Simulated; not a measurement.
# Relaxing platinum (A15)

All numbers below come from DFT, PBE, plane waves (420 eV) with PAW, scalar-relativistic.

k-point mesh 5×5×5, Fermi-Dirac smearing 0.1 eV, no spin polarisation. Cell and atoms relax.

Starting structure:

```xyz
8
Lattice="4.9428 0.0000 0.0000 0.0000 4.9428 0.0000 0.0000 0.0000 4.9428" Properties=species:S:1:pos:R:3 pbc="T T T"
Pt    0.0000    0.0000    0.0000
Pt    2.4714    2.4714    2.4714
Pt    1.2357    0.0000    2.4714
Pt    3.7071    0.0000    2.4714
Pt    2.4714    1.2357    0.0000
Pt    2.4714    3.7071    0.0000
Pt    0.0000    2.4714    1.2357
Pt    0.0000    2.4714    3.7071
```

Q: The pressure at the start is 20.2 GPa. By how much does the volume change?

A: From 15.09 to 16.26 Å³ per atom, 7.7 %. The final cell has a = 5.066 Å.

Q: How much energy does the relaxation gain?

A: 67.5 meV per atom.

Cost: the PBE relaxation behind this (8 atoms in its input) took 29 s (wall time) on 2 threads (processor not recorded). The program was a development build.
